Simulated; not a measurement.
## Charge transition levels of a F vacancy in rocksalt LiF

Supercell of 63 atoms (a = 8.015 Å, b = 8.015 Å, c = 8.015 Å, α = 90.00°, β = 90.00°, γ = 90.00°), the single k point (¼, ¼, ¼) without its symmetry partners, the program with PAW and plane waves, without spin–orbit coupling. Each charge state was relaxed with PBEsol; other functionals are single points on PBEsol atoms; where several starts ran, each row takes the lowest. The valence top and gap of the host come from its small cell on a dense mesh, with the band extrema sought between the mesh points, lined up by the mean potential. Energies hold the monopole and alignment terms (assumed dielectric constant 9.0) and put the Fermi level at the host's valence top.

PBEsol (host gap 9.05 eV):

| charge | energy less that of q = +1 (eV) | moment (μB) | nearest atoms to the placed atom or the middle of the vacant sites (Å) |
| --- | --- | --- | --- |
| +1 | 0.000 | 0 (no spin) | Li 2.19, Li 2.19, Li 2.19, Li 2.19, Li 2.19, Li 2.19 |
| 0 | 6.014 | 1.0 | Li 2.04, Li 2.05, Li 2.05, Li 2.05, Li 2.05, Li 2.05 |
| −1 | 13.546 | 0 (no spin) | Li 1.93, Li 1.93, Li 1.93, Li 1.93, Li 1.93, Li 1.93 |

Where do the PBEsol transition levels lie? A level (q/q′) is [E(q′) − E(q)]/(q − q′).

Among the charges computed, from the valence top: (+1/0) at 6.01 eV; (0/−1) at 7.53 eV.

With a host gap of 11.54 eV, estimate where HSE06 puts the levels of the charges +1, 0, −1.

Among the charges computed, from the valence top: (+1/0) at 7.67 eV; (0/−1) at 9.26 eV.

HSE06 (host gap 11.54 eV):

```tsv
charge	energy less that of q = +1 (eV)	moment (μB)	nearest atoms to the placed atom or the middle of the vacant sites (Å)
+1	0.000	0 (no spin)	Li 2.19, Li 2.19, Li 2.19, Li 2.19, Li 2.19, Li 2.19
0	7.667	1.0	Li 2.04, Li 2.05, Li 2.05, Li 2.05, Li 2.05, Li 2.05
−1	16.925	0 (no spin)	Li 1.93, Li 1.93, Li 1.93, Li 1.93, Li 1.93, Li 1.93
```

By HSE06 the formation energies against the elements at the valence top are -0.43 eV (q = +1), 7.24 eV (q = 0), 16.49 eV (q = −1). Which of these states is stable with the Fermi level 5.77 eV above the valence top?

E(q) + q·E_F gives 5.34 eV (q = +1), 7.24 eV (q = 0), 10.72 eV (q = −1), so q = +1 (charges beyond the list could lie lower).

Each state relaxed from few starts and may have missed a lower structure; the structure can change with the charge, also beyond the atoms listed.

The fluorine vacancy is a deep donor that can also trap a second electron: both levels lie in the upper part of the gap with either functional, and among the charges computed the neutral state is lowest between them. Its moment of 1.0 μB fits the classic F centre, one electron held in the cavity by the Madelung potential in an s-like state built largely from Li-derived conduction states. The listed Li atoms draw in from 2.19 to 2.05 and 1.93 Å as electrons are added, because the trapped charge screens the repulsion between the empty anion site and the cations. HSE06 raises both levels from the valence top, probably in large part because exact exchange lowers the F 2p band. The negative formation energy of q = +1 at the valence top suggests that such vacancies would compensate acceptors and hinder p-type doping. These thermodynamic levels don't give the F-centre absorption energy, which involves an excited state at fixed geometry.

Cost: 16 timed runs behind this took 0.3 s to 2.9 min of wall time each (median 15 s), on 7 to 8 threads of Arm Neoverse V2 (where recorded), plus one NVIDIA GB300 GPU for 2 of the runs. Of these: PBEsol single point (5 runs), 0.3 to 11 s each on 7 to 8 threads, plus one NVIDIA GB300 GPU for one of the runs; PBEsol relaxation (2 runs, 63 atoms), 15 to 16 s each on 7 threads; HSE06 single point (8 runs), 4.6 s to 2.9 min each on 7 to 8 threads, plus one NVIDIA GB300 GPU for one of the runs. Launch command of the longest: `dft run in.yaml --threads 7 --pin off --max-ram 13300MiB --runs-dir r --events-out ev --progress --plain`. The times give a sense of scale, and aren't a controlled comparison. Some machines were shared, and the program was a development build.
